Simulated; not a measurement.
Computed with an electronic-structure code, DFT PBE, scalar-relativistic, plane waves, PAW. All cells share a 420 eV cutoff and Γ-centred k meshes spaced at most about 0.3 Å⁻¹ (about 0.25 or finer for metals, 2π included). No spin polarisation.

All energies are static (0 K, no zero-point motion).

Question: Which of these relaxed structures of NbPdSe4 is the lowest in energy?
A. Space group P4/mmm (No. 123), tetragonal, a = 4.425 Å, c = 6.434 Å. Nb has 8 Se at 2.72 Å; Pd is surrounded by 8 Se at 2.75 Å; Se has 2 Nb at 2.72 Å, 2 Pd at 2.75 Å and 6 Se at 3.13–3.26 Å.
B. Space group P4/mmm (No. 123), tetragonal, a = 3.121 Å, c = 14.346 Å. Nb is surrounded by 8 Se at 2.73 Å and 4 Nb at 3.12 Å; Pd is surrounded by 8 Se at 2.77 Å and 4 Pd at 3.12 Å; around Se on its first site lie 4 Nb at 2.73 Å and 5 Se at 3.12–3.22 Å; Se on its second site has 4 Pd at 2.77 Å, 4 Se at 3.12 Å and 1 Se at 3.34 Å.

Answer: A. The other, B, lies 20 meV/atom higher. Counting Se atoms around Nb and Pd (those within 1.25 times the shortest such distance or 1.15 times the sum of covalent radii): A has Nb 8, Pd 8; B has Nb 8, Pd 8. Both come from invented guesses. The lowest form computed isn't among them: it has Nb and Pd ordered on cadmium iodide sites, space group P-3m1 (No. 164), 24.9 Å³/atom and lies 259 meV/atom below the best shown.

The k mesh leaves some 4 meV/atom of noise in the energy of each metallic cell. Weakly bound directions are ill-defined at this level, which has no dispersion term (P4/mmm at 23.3 Å³/atom), and this can change margins and order among such cells. In P4/mmm at 21.0 Å³/atom, P4/mmm at 23.3 Å³/atom an odd number of electrons in the primitive cell allows no gap without spin; a larger cell or a magnetic state could open one. A magnetic state wasn't ruled out in cells without spin, among them P4/mmm at 21.0 Å³/atom, P4/mmm at 23.3 Å³/atom. Cells relaxed within their symmetry can be saddle points. Some candidate types were left out of the draw beforehand, so a known form may be missing.
